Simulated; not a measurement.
# NaYbSe2 (NaFeO2 type): exact exchange against the cheap answer, part 2 of 2

How far do hybrid functionals move NaYbSe2 (NaFeO2 type) from its cheap description, and at what price?

DFT at several levels, plane waves, PAW. The steps go on from the part before.

## (4) HSE06 form (fraction 0.15, screening 0.1 Å⁻¹)

The input, input.yaml:

```yaml
crystal:
  lattice:
    - [2.0475734603, 1.1821670885, 6.7949449037]
    - [-2.0475734603, 1.1821670885, 6.7949449037]
    - [0.0, -2.364334177, 6.7949449037]
  atoms:
    - { symbol: Na, position: [0.5, 0.5, 0.5] }
    - { symbol: Yb, position: [0.0, 0.0, 0.0], spin: 0.75 }
    - { symbol: Se, position: [0.2562424853, 0.2562424853, 0.2562424853] }
    - { symbol: Se, position: [0.7437575147, 0.7437575147, 0.7437575147] }
basis:
  ecutwfc: 420
  ecutrho_ratio: 4
kpoints:
  mp_grid: { grid: [6, 6, 6] }
hamiltonian:
  xc: { preset: hse06, exx: { coeff: 0.15, omega: 0.1 } }
scf:
  occupations: { method: gaussian, width: 0.05 }
  n_extra_bands: 14
output:
  forces: true
  stress: true
  eigenvalues: true
  populations: true
  hubbard: { sites: [{ species: Yb, l: f }] }
  dos: { projected: true, de: 0.02 }
  write_density: true
  write_potential: true
  elf: true
  volumetric_format: npy
magnetization:
  spin_polarized: true
checkpoint:
  read: start.run
  write: ck
  compress: false
  write_wavefunctions: false
  write_every: 100000
```

start.run holds the state of a PBE+U run on this cell.

The run is started by

```bash
$ dft run input.yaml --threads 4 --pin off --max-ram 6144MiB --backend cpu --events-out ev --progress --plain --runs-dir out
```

The log of the run:

```text
[... 3 lines left out ...]
Warning: checkpoint.read: hamiltonian.xc differs: saved pbe, current {"exchange":"pbe","correlation":"pbe","exx":{"coeff":0.15,"omega":0.1}}; the SCF iterates under this deck's functional from the saved state
Warning: checkpoint.read: the saved state's DFT+U term is not this run's: `term`: saved present, current none. As far as this difference goes, the run starts from the state without its orbitals and occupation matrices. It converges under its own deck, and can end on the saved state's solution where another lies lower in energy: compare its result with that of a run that reads no state
Warning: checkpoint.read: basis.fft_grid_basis: the saved state records [[1, 0, -1], [0, 1, -1], [0, 0, 1]]; without it this run's FFT boxes would lie on [[1, -1, 0], [0, 1, 0], [0, -1, 1]]; this run lays them on the saved basis, on which the saved density and orbitals are stored
Warning: RAYON_NUM_THREADS=4 ignored (pool sized by the plan → 4); use --threads N
Yb: projections on atomic orbitals take those of the free atom [Kr 4d10] 4f14 5s2 5p6 5d0 6s2, of charge +0.00 (hamiltonian.pseudopotentials.projection_atoms); the dataset's partial waves leave at most 1.5e-4 of an orbital's norm unspanned inside its sphere
scf.n_extra_bands = 14 over 33 filled bands (N_el = 65.0): the run solves 47 bands
Engine: dft, aarch64-unknown-linux-gnu
Pseudopotentials: kind: paw
Pseudopotential: Na, paw, valence charge 9, recommended cutoff 420 eV (normal), Na.paw
Pseudopotential: Yb, paw, valence charge 24, recommended cutoff 420 eV (normal), Yb.paw
Pseudopotential: Se, paw, valence charge 16, recommended cutoff 420 eV (normal), Se.paw
Functional definition: unnamed
  parameter a_1 = 0.15
  parameter omega_1 = 0.1/angstrom
  exchange = pbe_x + (-a_1)*pbe_x_sr(omega_1) + a_1*exact_x_sr(omega_1)
  correlation = pbe_c
Crystal: 4 atoms, lattice volume = 98.686 Å³
Basis set: ecut = 420 eV, 1925 PW (Γ), FFT grids on a1−a3, a2−a3, a3, exchange–correlation on 60×60×100 points (8 copies of the dense FFT grid, shifted against one another)
Bands: 47, of which v1, the nominal top of the filled ones, is band 33 counted from 1 (32 counted from 0)
Symmetry: 12 space group operations
Space group: R-3m (ITA 166), of the structure as read, at distance tolerance 4.6e-5 Å
Magnetic group: BNS 166.97 (UNI 1327), of the structure as read, at distance tolerance 4.6e-5 Å
k-points: 32 of 216
Non-local potential: Na, projectors of the file, l = 0: 3, l = 1: 2, l = 2: 1
Non-local potential: Yb, projectors of the file, l = 0: 3, l = 1: 2, l = 2: 2, l = 3: 3
Non-local potential: Se, projectors of the file, l = 0: 2, l = 1: 2, l = 2: 3, l = 3: 1
PAW form: soft (Blöchl's): semilocal exchange-correlation on the pseudo side does not see the compensation charge
PAW frozen core: Na, regenerated for the run's functional, and the local potential with it (the file was generated under x = pbe(κ = 0.804, μ = 0.2195149727645171), c = pbe(β = 0.06672455060314922))
PAW frozen core: Yb, regenerated for the run's functional, and the local potential with it (the file was generated under x = pbe(κ = 0.804, μ = 0.2195149727645171), c = pbe(β = 0.06672455060314922))
PAW frozen core: Se, regenerated for the run's functional, and the local potential with it (the file was generated under x = pbe(κ = 0.804, μ = 0.2195149727645171), c = pbe(β = 0.06672455060314922))
PAW one-centre angular grid: Na, 110 points (default); XC on 160 Gauss nodes
PAW one-centre angular grid: Yb, 590 points (default); XC on 64 Gauss nodes
PAW one-centre angular grid: Se, 590 points (default); XC on 64 Gauss nodes
Initial density: read from a saved state, or passed on in memory by an earlier SCF of this step, an earlier step, the calling program or the single point that the run made first
Starting moments: Σ|m| = 0.75 μB on 1 of 4 sites; this step starts from the density that it was given
Initial wavefunctions: pseudopotential atomic-orbital guess
Functional: x = pbe(κ = 0.804, μ = 0.2195149727645171) + 0.15 (exact − pbe) at short range (hse, ω = 0.1 Å⁻¹), c = pbe(β = 0.06672455060314922)
Exchange kernel: α = 0.1500, screened, ω = 0.1000 Å⁻¹, Wigner–Seitz truncation, v(0) = 4251.7777 eV·Å³, q-mesh 6×6×6, nearest image of the exchange supercell L = 24.57 Å, pair-density grid 24×24×48, without the augmentation charges, whose exchange is taken in its separable form by FFT convolution over the k-point mesh (the finest that the files' search goes to), smooth part of the exact exchange by density-matrix convolution
Frozen-core exchange: fock
iter 1 solved again at ethr=7.90e-3 eV; its pass at ethr=1.00e-1 eV (dr2=5.14e0 eV) is discarded
SCF iter   1: F=—  HF=-26227.487773 eV  |F-HF|=—  |Δ(HF+E_count)|=         —  Δρ=6.91e-2 (↑6.89e-3 ↓6.91e-2)  dr2=5.28e0  dr2_m=1.02e0  M=0.109 μB ∫|m|=0.141 μB  β_m=0.30  ethr=7.90e-3  ⟨swp⟩=2.0  Hψ=12030  notcnv=0
Mixer restart at iter 1: flushing history
[... 1 line left out ...]
spin=Collinear: Kerker preconditioning applied to the charge; magnetization (m = ρ↑ − ρ↓) channel mixes plain (no charge-response kernel on spin).
[... 32 lines left out ...]
SCF 1 stopped early in 32 iterations: F = -26226.858725 eV  dr2 = 1.29e-2
  Residual-converged pass: ⟨swp⟩=4.1  Hψ=8750  notcnv=0  max |occ|·‖R‖ = 6.6e-6 eV (tolerance 6.7e-6 eV)  dr2=1.29e-2  dr2_m=1.37e-5  dr2_onsite=4.30e-5  max |Δocc| = 1.9e-7
hybrid outer 1: dexx = +1.140e0 eV, tail = 2.90e-2 eV
Initial density: handed on by an earlier stage of this run
Initial wavefunctions: those handed on with the density
[... 1 line left out ...]
Frozen-core exchange: fock
[... 4 lines left out ...]
spin=Collinear: Kerker preconditioning applied to the charge; magnetization (m = ρ↑ − ρ↓) channel mixes plain (no charge-response kernel on spin).
[... 16 lines left out ...]
SCF 2 converged in 18 iterations: F = -26226.788000 eV  dr2 = 5.90e-12
  Residual-converged pass: ⟨swp⟩=4.7  Hψ=8992  notcnv=0  max |occ|·‖R‖ = 1.0e-8 eV (tolerance 1.0e-8 eV)  dr2=5.72e-12  dr2_m=2.93e-13  dr2_onsite=4.90e-12  max |Δocc| = 1.1e-12
hybrid outer 2: dexx = +1.408e-2 eV, tail = 1.04e-1 eV, Δε = 6.15e-1 eV (about 1.19e0 eV left of the loop's levels), ΔF = 6.58e-2 eV/Å (tail 1.18e0)
[... 1 line left out ...]
Frozen-core exchange: fock
[... 4 lines left out ...]
spin=Collinear: Kerker preconditioning applied to the charge; magnetization (m = ρ↑ − ρ↓) channel mixes plain (no charge-response kernel on spin).
[... 16 lines left out ...]
SCF 3 converged in 18 iterations: F = -26226.810218 eV  dr2 = 2.62e-11
  Residual-converged pass: ⟨swp⟩=3.2  Hψ=6863  notcnv=0  max |occ|·‖R‖ = 2.7e-7 eV (tolerance 2.7e-7 eV)  dr2=2.91e-11  dr2_m=6.60e-14  dr2_onsite=1.85e-11  max |Δocc| = 2.1e-12
hybrid outer 3: dexx = +4.777e-3 eV, tail = 2.75e-2 eV, magnetization grown 1.0482 times (not accepted), Δε = 3.51e-1 eV (about 5.88e-1 eV left of the loop's levels), ΔF = 3.39e-2 eV/Å (tail 6.04e-1)
[... 1 line left out ...]
Frozen-core exchange: fock
[... 4 lines left out ...]
spin=Collinear: Kerker preconditioning applied to the charge; magnetization (m = ρ↑ − ρ↓) channel mixes plain (no charge-response kernel on spin).
[... 15 lines left out ...]
SCF 4 converged in 17 iterations: F = -26226.817820 eV  dr2 = 6.52e-11
  Residual-converged pass: ⟨swp⟩=3.1  Hψ=6537  notcnv=0  max |occ|·‖R‖ = 2.7e-7 eV (tolerance 2.7e-7 eV)  dr2=6.06e-11  dr2_m=5.11e-12  dr2_onsite=3.33e-11  max |Δocc| = 1.0e-12
hybrid outer 4: dexx = +1.641e-3 eV, tail = 6.85e-3 eV, magnetization grown 1.0258 times (not accepted), Δε = 1.99e-1 eV (about 2.85e-1 eV left of the loop's levels), ΔF = 1.95e-2 eV/Å (tail 3.01e-1)
[... 1 line left out ...]
Frozen-core exchange: fock
[... 12 lines left out ...]
SCF 5 converged in 11 iterations: F = -26226.820220 eV  dr2 = 3.73e-12
  Residual-converged pass: ⟨swp⟩=3.8  Hψ=6924  notcnv=0  max |occ|·‖R‖ = 2.7e-7 eV (tolerance 2.7e-7 eV)  dr2=4.86e-12  dr2_m=4.23e-13  dr2_onsite=4.00e-12  max |Δocc| = 4.0e-13
hybrid outer 5: dexx = +3.557e-4 eV, tail = 1.51e-3 eV, magnetization grown 1.0119 times (not accepted), Δε = 9.36e-2 eV (about 1.25e-1 eV left of the loop's levels), ΔF = 7.13e-3 eV/Å (tail 1.41e-1)
Exchange kernel: α = 0.1500, screened, ω = 0.1000 Å⁻¹, Wigner–Seitz truncation, v(0) = 4251.7777 eV·Å³, q-mesh 6×6×6, nearest image of the exchange supercell L = 24.57 Å, pair-density grid 24×24×48, without the augmentation charges, whose exchange is taken in its separable form by FFT convolution over the k-point mesh (the finest that the files' search goes to), smooth part of the exact exchange by density-matrix convolution
Frozen-core exchange: fock
[... 7 lines left out ...]
SCF 6 stopped early in 6 iterations: F = -26226.820898 eV  dr2 = 3.47e-5
  Residual-converged pass: ⟨swp⟩=3.6  Hψ=6662  notcnv=0  max |occ|·‖R‖ = 6.6e-6 eV (tolerance 6.7e-6 eV)  dr2=3.47e-5  dr2_m=2.10e-6  dr2_onsite=9.19e-6  max |Δocc| = 2.1e-10
hybrid outer 6: dexx = +2.397e-4 eV, tail = 1.21e-3 eV, Δε = 6.23e-2 eV (about 6.72e-2 eV left of the loop's levels), ΔF = 3.07e-3 eV/Å (tail 1.40e-2)
Exchange kernel: α = 0.1500, screened, ω = 0.1000 Å⁻¹, Wigner–Seitz truncation, v(0) = 4251.7777 eV·Å³, q-mesh 6×6×6, nearest image of the exchange supercell L = 24.57 Å, pair-density grid 24×24×48, without the augmentation charges, whose exchange is taken in its separable form by FFT convolution over the k-point mesh (the finest that the files' search goes to), smooth part of the exact exchange by density-matrix convolution
Frozen-core exchange: fock
[... 22 lines left out ...]
SCF 7 converged in 20 iterations: F = -26226.821005 eV  dr2 = 2.77e-11
  Residual-converged pass: ⟨swp⟩=3.3  Hψ=6272  notcnv=0  max |occ|·‖R‖ = 2.7e-7 eV (tolerance 2.7e-7 eV)  dr2=2.61e-11  dr2_m=2.64e-12  dr2_onsite=1.25e-11  max |Δocc| = 4.3e-14
hybrid outer 7: dexx = +2.584e-4 eV, tail = 2.16e-5 eV, magnetization grown 1.0104 times (not accepted), Δε = 2.70e-2 eV (about 2.46e-2 eV left of the loop's levels), ΔF = 1.83e-4 eV/Å (tail 2.18e-3)
Exchange kernel: α = 0.1500, screened, ω = 0.1000 Å⁻¹, Wigner–Seitz truncation, v(0) = 4251.7777 eV·Å³, q-mesh 6×6×6, nearest image of the exchange supercell L = 24.57 Å, pair-density grid 24×24×48, without the augmentation charges, whose exchange is taken in its separable form by FFT convolution over the k-point mesh (the finest that the files' search goes to), smooth part of the exact exchange by density-matrix convolution
Frozen-core exchange: fock
[... 9 lines left out ...]
SCF 8 converged in 8 iterations: F = -26226.821005 eV  dr2 = 6.93e-11
  Residual-converged pass: ⟨swp⟩=3.7  Hψ=5709  notcnv=0  max |occ|·‖R‖ = 2.7e-7 eV (tolerance 2.7e-7 eV)  dr2=6.34e-11  dr2_m=6.89e-12  dr2_onsite=3.52e-11  max |Δocc| = 2.5e-14
hybrid outer 8: dexx = +1.385e-8 eV, tail = 8.05e-10 eV, Δε = 1.77e-4 eV (about 2.87e-5 eV left of the loop's levels), ΔF = 7.01e-5 eV/Å (tail 4.15e-5)
this state was not tested for a lower state beside it, because the functional holds exact exchange (a hybrid, or Hartree-Fock), whose exchange loop this test does not read (fock_operator); the stability check (scf.self_checks: high) cannot read this state: a pseudopotential is PAW: the check reads norm-conserving sets alone
hybrid SCF converged: 8 outer / 130 inner (+0 warm-up), last move |dexx| = 1.38e-8 eV, tail = 8.05e-10 eV
Magnetization: 1.0000 μB (33.0000 up, 32.0000 down)
Absolute magnetization: 1.0308 μB (∫|ρ↑−ρ↓|, with the PAW one-centre terms)
Spin contamination: 0.0008 ħ² per cell (⟨S²⟩ above its minimum at these occupations)
Per-site moments (μB) at R_I (Å): [(0.00362109192418948, 1.232285271301352), (0.8412928473007231, 1.1710669892637835), (0.0544140632026487, 1.171066989263784), (0.05441406320264852, 1.1710669892637835)]
Free energy (F): -26226.821005 eV
Frozen-core exchange: fock
Harris-Foulkes:  -26226.821005 eV  (|F-HF|=6.55e-11)
Internal energy: -26226.820996 eV  (E = F + TS)
E sigma→0 (E₀):  -26226.821000 eV
Entropy (-TS):   -0.000009 eV (-0.002 meV/atom)
Fermi energy:    7.737136 eV
--- Per-component energies (eV) ---
  E_band       = -1120.359473
  E_kinetic    = 725.769826
  E_local      = -12868.612062  (includes V_loc(G=0)·N_el)
  E_nonlocal   = -578.108735
  E_hartree    = 5808.355796
  E_xc         = -365.885836
  E_vxc        = -401.858608  (∫ρ·V_xc dr)
  E_exx        = -174.721802  (= α·E_x^exact, valence–valence)
  E_paw        = -11286.890672  (= ΣΔE_a)
  E_vpaw       = 735.183919  (= ΣTr[D̂ρ^β])
  E_aug_tail   = -0.001196  (compensation charges beyond the density's cutoff)
  E_ewald      = -7486.490614
  E_core_change = -0.235701  (= ΣΔE_core)
  E_smearing   = -0.000009  (= −TS)
  E_closure    = -0.000001  (closes the sum)
  Σ components = -26226.821005   (vs F -26226.821005, Δ=3.64e-12)
--- Forces (eV/Å), atoms counted from 1 ---
  atom   1  Na     0.00000000     0.00000000     0.00000000
  atom   2  Yb    -0.00000000    -0.00000000     0.00000000
  atom   3  Se     0.00000000    -0.00000000     0.16644863
  atom   4  Se    -0.00000000     0.00000000    -0.16644863
  max |Σ_I F_I| component: 8.15e-30 eV/Å
--- Stress (GPa, compression-positive) ---
        0.870308       0.000000       0.000000
        0.000000       0.870308       0.000000
        0.000000      -0.000000       0.451495
  P = ⅓ Tr σ = 0.7307 GPa (7.307 kbar)
--- Band table (eV; the first three rows and the last of 64) ---
[... 4 lines left out ...]
--- Löwdin populations: 4 sites ---
  site symbol       q [e]    m [muB]
     0     Na      8.2779     0.0022
     1     Yb     23.6572     0.8037
     2     Se     16.4670     0.0928
     3     Se     16.4670     0.0928
  spilling = 0.002012 (of n_electrons = 65.000000)
--- Occupation matrices: 1 shell (Löwdin-built; ε = 2.00e-2, provisional) ---
  Yb1 f_4F: site group D3d (-3m)
  Yb1 f_4F up     Tr n = 6.9829  λ = 0.997 0.997 0.998 0.998 0.998 0.998 0.998  [7× z3 0.14 (T1u 0.43) Eu(0.57)]
  Yb1 f_4F dn     Tr n = 6.1757  λ = 0.187 0.998 0.998 0.998 0.998 0.998 0.998  [z3 0.53 (T1u 0.99) A2u(1.00) | 6× xz2 0.17 (T2u 0.50) Eu(0.67)]
  Tr n, λ and their labels are of the run-group-symmetrised matrices; stabiliser: 12 of 24 elements of G0×{1,Θ} (closed), max defect 5.0e-15 at τ = 4.2e-3
```

Wall time 7.9 min (4 threads of Arm Neoverse V1, shared host); peak memory 4.9 GiB.

Result: volume 24.672 Å³/atom, pressure 0.73 GPa, mesh gap 0.21 eV, spin moments in the atoms' spheres Yb 0.84; Se 0.05 μB.

The density of states, summed over windows 1 eV wide (valence-band top at zero):

| from | to | up | down | Yb 4f | Se 4p | Yb 5d |
| --- | --- | --- | --- | --- | --- | --- |
| -7 | -6 | 0.00 | 0.00 | 0.00 | 0.00 | 0.00 |
| -6 | -5 | 1.00 | 0.00 | 0.99 | 0.00 | 0.00 |
| -5 | -4 | 6.00 | 3.00 | 8.93 | 0.04 | 0.01 |
| -4 | -3 | 1.13 | 3.97 | 3.00 | 1.42 | 0.37 |
| -3 | -2 | 1.37 | 1.41 | 0.02 | 2.15 | 0.41 |
| -2 | -1 | 2.68 | 2.84 | 0.11 | 4.52 | 0.70 |
| -1 | 0 | 0.82 | 0.77 | 0.09 | 1.40 | 0.07 |
| 0 | 1 | 0.00 | 1.00 | 0.81 | 0.17 | 0.01 |
| 1 | 2 | 0.00 | 0.00 | 0.00 | 0.00 | 0.00 |
| 2 | 3 | 0.01 | 0.00 | 0.00 | 0.00 | 0.01 |
| 3 | 4 | 0.78 | 0.73 | 0.00 | 0.14 | 1.08 |

The projection uses the shells of the potentials' files: it has no valence p orbitals on Na, Yb, so such weight is missing from the shares.

How the shells are filled (orbitals counted by the eigenvalues of the occupation matrices):

| shell | channel | electrons | over 0.8 | 0.2 to 0.8 | under 0.2 |
| --- | --- | --- | --- | --- | --- |
| Yb 4f (atom 2) | up | 6.98 | 7 | 0 | 0 |
| Yb 4f (atom 2) | down | 6.18 | 6 | 0 | 1 |

The maps below are laid out on this run's own conventional cell (a, b, c = 4.095, 4.095, 20.385 Å).

Density in a lattice plane of the grid's cell (edges 4.10 and 20.38 Å, at 0.000 of the third edge), which holds Na and Yb and Se.

Values in e/Å³, 12 rows by 6 columns:
```
 0.04  0.08  0.20  0.32  0.20  0.08
 0.05  0.04  0.04  0.04  0.04  0.04
38.59  2.03  0.21  0.06  0.21  2.03
 0.13  0.11  0.12  0.23  0.12  0.11
 0.03  0.06  0.20  0.35  0.20  0.06
20.77  1.35  0.03  0.03  0.03  1.35
 0.03  0.06  0.20  0.35  0.20  0.06
 0.13  0.11  0.12  0.23  0.12  0.11
38.59  2.03  0.21  0.06  0.21  2.03
 0.05  0.04  0.04  0.04  0.04  0.04
 0.04  0.08  0.20  0.32  0.20  0.08
40.25  4.57  0.13  0.09  0.13  4.57
```
Columns run along the first of these edges and rows up along the second, over one cell in 6 and 12 even steps from the bottom left corner. Atoms in the plane (fractional): Na at (0.00, 0.50), Yb at (0.00, 0.00), Se at (0.00, 0.26), Se at (0.00, 0.74).

ELF in the same plane.

Ten even steps from '0' (0.01) to '9' (0.81):
```
316861
028982
000000
992029
198089
992029
100100
028982
006860
160006
006860
028982
100100
992029
198089
992029
000000
028982
316861
790109
```
Columns run along the first of these edges and rows up along the second, over one cell in 6 and 20 even steps from the bottom left corner. Atoms in the plane (fractional): Na at (0.00, 0.50), Yb at (0.00, 0.00), Se at (0.00, 0.26), Se at (0.00, 0.74).

Both are smooth fields of the valence electrons: close to the nuclei they are not physical.

Spin density (up less down) in a lattice plane of the grid's cell (edges 4.10 and 20.38 Å, at 0.000 of the third edge), which holds Na and Yb and Se.

Values in e/Å³, 12 rows by 6 columns:
```
 0.00  0.00  0.00  0.00  0.00  0.00
 0.00  0.00  0.00  0.00  0.00  0.00
-0.02  0.00  0.00  0.00  0.00  0.00
 0.00  0.00  0.00  0.00  0.00  0.00
 0.00  0.00  0.00  0.00  0.00  0.00
 0.00  0.00  0.00  0.00  0.00  0.00
 0.00  0.00  0.00  0.00  0.00  0.00
 0.00  0.00  0.00  0.00  0.00  0.00
-0.02  0.00  0.00  0.00  0.00  0.00
 0.00  0.00  0.00  0.00  0.00  0.00
 0.00  0.00  0.00  0.00  0.00  0.00
 2.38  0.15  0.00  0.00  0.00  0.15
```
Columns run along the first of these edges and rows up along the second, over one cell in 6 and 12 even steps from the bottom left corner. Atoms in the plane (fractional): Na at (0.00, 0.50), Yb at (0.00, 0.00), Se at (0.00, 0.26), Se at (0.00, 0.74).

Maxima of ELF outside the ion cores: 0.82 in the shell around Se, 0.9 Å from Se.

## (5) All levels side by side

What follows sums up all 2 parts.

| level | exact exchange | gap on the mesh (eV) | change of gap (eV) | pressure (GPa) | largest spin moment (μB) | wall time | CPU time |
| --- | --- | --- | --- | --- | --- | --- | --- |
| PBE with U = 6 eV on Yb 4f | 0.00 | metal | 0 | 1.7 | 0.68 | 8.6 s | 32 s |
| PBE | 0.00 | metal | 0 | 1.7 | 0.32 | 9.7 s | 36 s |
| HSE06 form (fraction 0.15, screening 0.1 Å⁻¹) | 0.15 | 0.21 | +0.21 | 0.7 | 0.84 | 7.9 min | 29 min |

Changes count from PBE with U = 6 eV on Yb 4f. Times are on 4 threads of Arm Neoverse V1, shared host; the hybrid runs also made densities of states.

Exact exchange opens a gap in 1 of 1 runs, where PBE with U = 6 eV on Yb 4f gives a metal. The pressure spans 0.7 to 1.7 GPa, negative where a level wants a smaller cell on this coarse mesh, whose own error is in all of them. «metal» means no gap on the mesh; bands that overlap can still move apart without opening one. The median run with exact exchange took 55 times the CPU time of the cheap one, which started from a converged state. Gaps are over this coarse mesh alone, and total energies of different levels can't be compared. With a Hubbard U or exact exchange the result depends on the state in which the open shell ends, and a lower one can't be excluded. The program warned that the SCF threshold is loose for the stress of this hybrid run. Spin–orbit coupling is left out, though the cell holds Yb; it splits the 4f levels.
